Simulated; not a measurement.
# NiAs-type TiSe

The computed numbers are results of PBE, scalar-relativistic (collinear spin) in a plane-wave PAW code at 420 eV, 12×12×6 k-mesh, Gaussian smearing of 0.05 eV. The datasets are the program's generated set soft_2.

```
Ti Se
1.0
     3.41589    0.00000    0.00000
    -1.70795    2.95825    0.00000
     0.00000    0.00000    6.82258
Ti Se
2 2
Direct
  0.00000 0.00000 0.00000
  0.00000 0.00000 0.50000
  0.33333 0.66667 0.25000
  0.66667 0.33333 0.75000
```

The Crystallography Open Database holds a cell of this formula and space group, from which this one stands far in volume, proportions or bonds. The database's entry of this formula in the relaxed cell's space group, P6_3/mmc, has axes of 3.559 × 3.559 × 6.220 Å and 17.06 Å³/atom (1963), the relaxed one 3.416 × 3.416 × 6.823 Å and 17.24.

Magnetic state: non-magnetic, site spin moments none.

The cell has space group P6_3/mmc (read at 0.01 Å). In it the stress is 0.00, 0.00, 0.00, 0.00, 0.00, 0.00 GPa and the largest force component 0.000 eV/Å. Each change below starts from this cell, without further relaxation. Stress is in GPa, positive in compression, in the order xx, yy, zz, yz, xz, xy; energies are counted from the cell above and are free energies with the smearing's entropy, which match forces and stress in a metal.

One atom was moved along a Cartesian axis, and these forces appeared. Which atom, and about how far?
```
atom  Fx (eV/Å)      Fy      Fz
 Ti1      0.000   0.059  -0.002
 Ti2      0.000   0.059   0.002
 Se3      0.000  -0.137   0.000
 Se4      0.000   0.020   0.000
```

Atom 3 (Se) is moved by 0.02 Å along y; the energy changes by 1.4 meV per cell.

What happens when atom 4 (Se) is moved by 0.02 Å along y?

The energy changes by 1.4 meV per cell, and the force on it along the shift is -0.142 eV/Å (−F/u = 7.12 eV/Å²). Stress: -0.21, 0.22, 0.01, 0.00, 0.00, 0.00.
```
atom  Fx (eV/Å)      Fy      Fz
 Ti1      0.000   0.061   0.002
 Ti2      0.000   0.061  -0.002
 Se3      0.000   0.020   0.000
 Se4      0.000  -0.142   0.000
```
In a harmonic crystal the energy would rise by −½F·u = ½ × 7.12 × 0.02² eV = 1.4 meV, which matches.

What stress follows from an engineering strain of -1 % in xx, atoms carried along?

1.74, 0.65, 0.86, 0.00, 0.00, 0.00 GPa; the energy changes by 3.7 meV per cell.
| atom | Fx (eV/Å) | Fy | Fz |
| --- | --- | --- | --- |
| Ti1 | 0.000 | 0.000 | 0.000 |
| Ti2 | 0.000 | 0.000 | 0.000 |
| Se3 | 0.000 | -0.047 | 0.000 |
| Se4 | 0.000 | 0.047 | 0.000 |
The change of the stress over the strain gives a clamped-atom stiffness of about 174 GPa for this component, a secant value that lies under the elastic constant in tension and over it in compression, by several per cent for each per cent of strain.
In a harmonic crystal the energy would rise by V(½Cε² − σ₀ε), with σ₀ the stress of the unstrained cell, = 3.7 meV, which matches.

What stress follows from an engineering strain of -1 % in zz, atoms carried along?

0.88, 0.88, 2.41, 0.00, 0.00, 0.00 GPa; the energy changes by 5.1 meV per cell.
The change of the stress over the strain gives a clamped-atom stiffness of about 241 GPa for this component, a secant value that lies under the elastic constant in tension and over it in compression, by several per cent for each per cent of strain.
In a harmonic crystal the energy would rise by V(½Cε² − σ₀ε), with σ₀ the stress of the unstrained cell, = 5.2 meV, which matches.

Run times: 5 timed runs behind this (inputs of 4 atoms) took 11 to 42 s of wall time each (median 28 s), on 2 threads of Arm Neoverse V2. Launch command: `dft run input.yaml --threads 2 --pin off --max-ram 2662MiB --backend cpu --events-out ev --progress --plain --runs-dir out`. The hosts were shared, and the program was a development build.
